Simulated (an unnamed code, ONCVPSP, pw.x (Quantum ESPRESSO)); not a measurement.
What a changed setting does to a pw.x run (diamond Sc)

Potential: optimised norm-conserving Vanderbilt (ONCV), ONCVPSP 4.0.1, PBE; core [Ne], reference 3s2 3p6 3d1 4s2; waves: 3s+4s: rc 1.80 bohr, ncon 3, nbas 6, qcut 5.3 1/bohr, 2 projectors; 3p: rc 1.10 bohr, ncon 3, nbas 8, qcut 8.2 1/bohr, 2 projectors, debl 3.9 Ha; 3d: rc 2.65 bohr, ncon 4, nbas 9, qcut 5.6 1/bohr, 2 projectors, debl 3.7 Ha; local part: polynomial inside 0.75 bohr (lpopt 5, dvloc0 4 Ha); core correction: Teter function, fcfact 4.5, rcfact 1.4.

The reference run (k-mesh 8³, cutoffs 80/320 Ry, Fermi–Dirac 0.01 Ry, mixing_beta 0.4, conv_thr 1e-9, no spin) gives -0.01 GPa at 36.913 Å³/atom, where all-electron LAPW gives -0.00 GPa. This run, with its own iteration cap, changes k-mesh points per axis to 1, a wrong or extreme entry chosen on purpose.

```
&control
  calculation='scf', prefix='x', pseudo_dir='./', outdir='./tmp', tstress=.true., disk_io='none'
/
&system
  ibrav=0, nat=2, ntyp=1, ecutwfc=80, ecutrho=320, nbnd=20,
  occupations='smearing', smearing='fd', degauss=0.01
/
&electrons
  conv_thr=1e-09, mixing_beta=0.4, electron_maxstep=70
/
ATOMIC_SPECIES
Sc 1.0 Sc.UPF
CELL_PARAMETERS angstrom
  0.00000000 3.32960806 3.32960806
  3.32960806 0.00000000 3.32960806
  3.32960806 3.32960806 0.00000000
ATOMIC_POSITIONS crystal
Sc 0.0000 0.0000 0.0000
Sc 0.2500 0.2500 0.2500
K_POINTS automatic
1 1 1 0 0 0
```

```bash
pw.x < Sc.scf.in > Sc.scf.out
```

Problem. How does the run end?

Solution. It converges in 10 iterations; the free energy moves by -993.2 meV/atom and the pressure by -4.48 GPa. The result is not a property of the crystal.

```
Message from routine setup:
     using ibrav=0 with symmetry is DISCOURAGED, use correct ibrav instead
     lattice parameter (alat)  =       8.8983  a.u.
     unit-cell volume          =     498.2025 (a.u.)^3
     number of electrons       =        22.00
     number of Kohn-Sham states=           20
     kinetic-energy cutoff     =      80.0000  Ry
     charge density cutoff     =     320.0000  Ry
     scf convergence threshold =      1.0E-09
     Exchange-correlation= PBE
     number of k points=     1  Fermi-Dirac smearing, width (Ry)=  0.0100
     iteration #  1     ecut=    80.00 Ry     beta= 0.40
     total energy              =    -195.06885623 Ry
     estimated scf accuracy    <       0.08264247 Ry
     iteration #  2     ecut=    80.00 Ry     beta= 0.40
     total energy              =    -195.07409717 Ry
     estimated scf accuracy    <       0.01311192 Ry
     iteration #  3     ecut=    80.00 Ry     beta= 0.40
     total energy              =    -195.07626339 Ry
     estimated scf accuracy    <       0.00197586 Ry
     [... 4 iterations left out ...]
     iteration #  8     ecut=    80.00 Ry     beta= 0.40
     total energy              =    -195.07694341 Ry
     estimated scf accuracy    <       0.00000001 Ry
     iteration #  9     ecut=    80.00 Ry     beta= 0.40
     total energy              =    -195.07694342 Ry
     estimated scf accuracy    <       0.00000003 Ry
     iteration # 10     ecut=    80.00 Ry     beta= 0.40
     the Fermi energy is     6.1226 ev
!    total energy              =    -195.07694343 Ry
     estimated scf accuracy    <          9.6E-10 Ry
     smearing contrib. (-TS)   =      -0.05689581 Ry
     The total energy is F=E-TS. E is the sum of the following terms:
     one-electron contribution =    -116.75727060 Ry
     hartree contribution      =      59.95747149 Ry
     xc contribution           =     -34.62875776 Ry
     ewald contribution        =    -103.59149074 Ry
     convergence has been achieved in  10 iterations
          total   stress  (Ry/bohr**3)                   (kbar)     P=      -44.97
     Message from routine punch:
     Nothing written, as per user request (disk_io='none')
```

The run took about 9.1 s on one core of a shared server CPU.

Quantum ESPRESSO was version 7.5.
